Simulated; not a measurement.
# LaSe (rocksalt): a single-point run

Aim: a sound single-point run of LaSe (rocksalt). The structure is shown as the input types it.

Computed with an electronic-structure code (DFT PBE, scalar-relativistic, plane waves, PAW, unless a step's input says otherwise).

2 further runs of the same task are left out: 2 that didn't finish.

## (1) The structure to begin with

The structure is cubic, space group Fm-3m (No. 225). Conventional cell: a = 11.539 Å, b = 11.539 Å, c = 11.539 Å, α = 90.00°, β = 90.00°, γ = 90.00°.

Structure file:

```
La Se
1.0
     0.00000    5.76957    5.76957
     5.76957    0.00000    5.76957
     5.76957    5.76957    0.00000
La Se
1 1
Direct
  0.50000 0.50000 0.50000
  0.00000 0.00000 0.00000
```

## (2) The calculation

Contents of input.yaml:

```yaml
crystal:
  lattice:
    - [0.0, 5.76957318, 5.76957318]
    - [5.76957318, 0.0, 5.76957318]
    - [5.76957318, 5.76957318, 0.0]
  atoms:
    - { symbol: La, position: [0.5, 0.5, 0.5] }
    - { symbol: Se, position: [0.0, 0.0, 0.0] }
basis:
  ecutwfc: 420
  ecutrho_ratio: 4
kpoints:
  mp_grid: { grid: [10, 10, 10] }
hamiltonian:
  xc: pbe
scf:
  occupations: { method: gaussian, width: 0.05 }
  max_iter: 50
output:
  forces: true
  stress: true
```

Started as:

```sh
> dft run input.yaml --threads 2 --pin off --max-ram 2662MiB --backend cpu --events-out ev --progress --plain --runs-dir out
```

**Question.** How will this run end, and is anything wrong with its input?

The run converged and reported no error. Convergence says nothing about whether the input makes sense.

A unit slip: numbers in bohr are taken as ångström. The shortest distance in the input is 5.77 Å, between atoms 1 (La) and 2 (Se).

Fix: divide the lengths by 1.8897.

One of the runs behind this, the PBE single point (2 atoms in its input), took 2.7 s of wall time on 2 threads of Arm Neoverse N1, with a peak memory of 0.36 GiB. The host was shared, so the time is rough. The program was a development build.
